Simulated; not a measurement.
input.yaml

```yaml
crystal:
  lattice:
    - [2.7108338014, 0.0, 0.0]
    - [-1.3554169007, 2.3476509375, 0.0]
    - [0.0, 0.0, 8.8556352115]
  atoms:
    - { symbol: Ir, position: [0.0, 0.0, 0.0] }
    - { symbol: Ir, position: [0.0, 0.0, 0.5] }
    - { symbol: Ir, position: [0.3333333333, 0.6666666667, 0.25] }
    - { symbol: Ir, position: [0.6666666667, 0.3333333333, 0.75] }
hamiltonian:
  xc: pbesol
  pseudopotentials:
    kind: paw
    paw:
      Ir: "pseudopotentials/Ir.paw"
basis:
  ecutwfc: 420
  fft_grid_basis: typed
kpoints:
  mp_grid: { grid: [18, 18, 5], shift: [0, 0, 0] }
magnetization:
  spin_polarized: false
scf:
  occupations: { method: fermi_dirac, width: 0.1 }
```

Output

```
Warning: the record states the generating functional pbe (its physics header spells it `PBE`), which answers neither for hamiltonian.xc's functional nor for the pbesol family's — results may be inconsistent (PPs are generated against a specific XC)
Engine: dft, aarch64-unknown-linux-gnu
Pseudopotentials: kind: paw
Pseudopotential: Ir, paw, valence charge 17, recommended cutoff 420 eV (normal) 
Functional definition: PBEsol
  exchange = pbesol_x
  correlation = pbesol_c
Crystal: 4 atoms, lattice volume = 56.358 Å³
Basis set: ecut = 420 eV, 1091 PW (Γ)
Bands: 41, of which v1, the nominal top of the filled ones, is band 34 counted from 1 (33 counted from 0)
Symmetry: 24 space group operations
Space group: P63/mmc (ITA 194), of the structure as read, at distance tolerance 3.8e-5 Å
k-points: 111 of 1620
Non-local potential: Ir, projectors of the file, l = 0: 3, l = 1: 2, l = 2: 2, l = 3: 1
PAW form: soft (Blöchl's): semilocal exchange-correlation on the pseudo side does not see the compensation charge
PAW frozen core: Ir, regenerated for the run's functional, and the local potential with it (the file was generated under x = pbe(κ = 0.804, μ = 0.2195149727645171), c = pbe(β = 0.06672455060314922))
PAW one-centre angular grid: Ir, 590 points (default); XC on 64 Gauss nodes
Initial density: superposition of atomic densities (neutral atoms: chi_scale 0, normalization atom), corrected by the library's trained network
Initial wavefunctions: pseudopotential atomic-orbital guess
Functional: x = pbesol(κ = 0.804, μ = 0.12345679012345678), c = pbesol(β = 0.046)
SCF iter   1: F=—  HF=-47196.062213 eV  |F-HF|=—  |Δ(HF+E_count)|=         —  Δρ=8.82e-3  dr2=2.16e-2  ethr=1.77e-3  ⟨swp⟩=5.8  Hψ=15398  notcnv=0  defer=7
SCF iter   2: F=—  HF=-47196.061766 eV  |F-HF|=—  |Δ(HF+E_count)|=   4.47e-4  Δρ=4.81e-3  dr2=6.15e-3  ethr=3.17e-5  ⟨swp⟩=2.0  Hψ=6669  notcnv=0  defer=9
SCF iter   3: F=—  HF=-47196.061135 eV  |F-HF|=—  |Δ(HF+E_count)|=   6.30e-4  Δρ=4.94e-4  dr2=6.58e-5  ethr=9.05e-6  ⟨swp⟩=2.0  Hψ=6446  notcnv=0  defer=9
SCF iter   4: F=—  HF=-47196.061152 eV  |F-HF|=—  |Δ(HF+E_count)|=   1.66e-5  Δρ=8.42e-5  dr2=3.54e-6  ethr=9.68e-8  ⟨swp⟩=2.4  Hψ=7934  notcnv=0  defer=9
SCF iter   5: F=—  HF=-47196.061152 eV  |F-HF|=—  |Δ(HF+E_count)|=   3.37e-7  Δρ=2.14e-5  dr2=2.04e-7  ethr=5.21e-9  ⟨swp⟩=2.1  Hψ=6188  notcnv=0  defer=9
SCF iter   6: F=-47196.061152 eV  HF=-47196.061152 eV  |F-HF|=6.02e-9  |Δ(HF+E_count)|=   3.17e-8  Δρ=3.63e-6  dr2=9.10e-9  ethr=1.47e-10  ⟨swp⟩=2.0  Hψ=8382  notcnv=0
SCF 1 converged in 6 iterations: F = -47196.061152 eV  dr2 = 9.10e-9
SCF converged after 6 iterations
Free energy (F): -47196.061152 eV
Harris-Foulkes:  -47196.061152 eV  (|F-HF|=6.02e-9)
Internal energy: -47195.933955 eV  (E = F + TS)
E sigma→0 (E₀):  -47195.997553 eV
Entropy (-TS):   -0.127197 eV (-31.799 meV/atom)
Fermi energy:    25.819759 eV
--- Per-component energies (eV) ---
  E_band       = -333.649773
  E_kinetic    = 2493.775239
  E_local      = -4246.374794  (includes V_loc(G=0)·N_el)
  E_nonlocal   = 303.215579
  E_hartree    = 1626.596247
  E_xc         = -1066.516254
  E_vxc        = -1199.468589  (∫ρ·V_xc dr)
  E_paw        = -36354.890607  (= ΣΔE_a)
  E_vpaw       = -937.987503  (= ΣTr[D̂ρ^β])
  E_aug_tail   = 0.000208  (compensation charges beyond the density's cutoff)
  E_ewald      = -9952.800712
  E_core_change = 1.061139  (= ΣΔE_core)
  E_smearing   = -0.127197  (= −TS)
  E_closure    = 0.000000  (closes the sum)
  Σ components = -47196.061152   (vs F -47196.061152, Δ=0.00e0)
```

The run behind this (4 atoms in its input) took 3.6 s (wall time) on 2 threads (processor not recorded). The program was a development build.
